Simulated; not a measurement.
Method: DFT PBE, scalar-relativistic, plane waves, PAW. All cells share a 420 eV cutoff and Γ-centred k meshes spaced about 0.3 Å⁻¹ or finer (0.25 for metals, 2π included). No spin polarisation.

All energies are static (0 K, no zero-point motion).

Compare these two cells of Lu3Sn2F, each relaxed at this level.

1.

```
Lu Sn F
1.0
     4.53977    0.00000    0.00000
    -2.26988    3.93155    0.00000
     0.00000    0.00000    8.34091
Lu Sn F
3 2 1
Cartesian
  0.0000 2.6210 5.3054
  2.2699 1.3105 3.0355
  0.0000 0.0000 0.0000
  0.0000 2.6210 1.6707
  2.2699 1.3105 6.6702
  0.0000 0.0000 4.1705
```

2.

```
Lu Sn F
1.0
     2.76049   -2.36814    0.00000
     2.76049    2.36814    0.00000
    -1.22026    0.00000   12.12476
Lu Sn F
3 2 1
Cartesian
  4.2896 0.0000 9.9949
  0.0111 0.0000 2.1299
  -0.6101 0.0000 6.0624
  1.7432 0.0000 8.0856
  2.5575 0.0000 4.0392
  0.0000 0.0000 0.0000
```

Question: Which form is favoured at zero pressure, and by what margin per atom?

Answer: Cell 2 is lower, by 106 meV/atom. Cell 1 has space group P-3m1 (No. 164), 24.8 Å³/atom and no gap on its mesh; cell 2 has space group C2/m (No. 12), 26.4 Å³/atom and no gap. Counting Lu or Sn atoms around F (for each partner element, those within 1.25 times its shortest distance or 1.15 times the sum of covalent radii, where it is the nearest in units of that sum or under 1.3), cell 1 has F 6 and cell 2 has F 2. The lower one is the more open, so pressure narrows the difference. In cell 1, around Lu on a site of symmetry 3m lie 3 F at 2.86 Å, 3 Sn at 2.96 Å, 3 Lu at 3.47 Å, 1 Sn at 3.63 Å and 3 Lu at 4.01 Å; Sn is surrounded by 6 Lu at 2.96–3.11 Å, 3 F at 3.62 Å and 1 Lu at 3.63 Å; F is surrounded by 6 Lu at 2.86 Å and 6 Sn at 3.62 Å; 1 more site not described. In cell 2, Lu on a site of symmetry m has 1 F at 2.13 Å, 3 Sn at 3.05–3.18 Å, 1 Sn at 3.53 Å, 4 Lu at 3.64 Å and 1 Lu at 3.98 Å; around Sn lie 6 Lu at 3.05–3.18 Å, 1 Lu at 3.53 Å, 4 Sn at 3.64 Å and 1 Lu at 3.76 Å; F has 2 Lu at 2.13 Å; 1 more site not described. Both come from trial cells of a structure search.

The zero gap of P-3m1 may come from the functional, which often closes small gaps, or the cell may be a true semimetal. Cells relaxed within their symmetry can be saddle points.

Wall times, where recorded: PBE phonon run, 9.5 min on 3 threads; PBE cell relaxation (2 runs, 6 atoms), 10 to 18 min each on one thread. They ran on Arm Neoverse V2. Launch command of the longest: `dft run input.yaml --threads 1 --pin off --max-ram 2560MiB --backend cpu --events-out ev --progress --plain --runs-dir out`. This isn't a like-for-like benchmark. The hosts were shared, so the times are rough. The program was a development build.
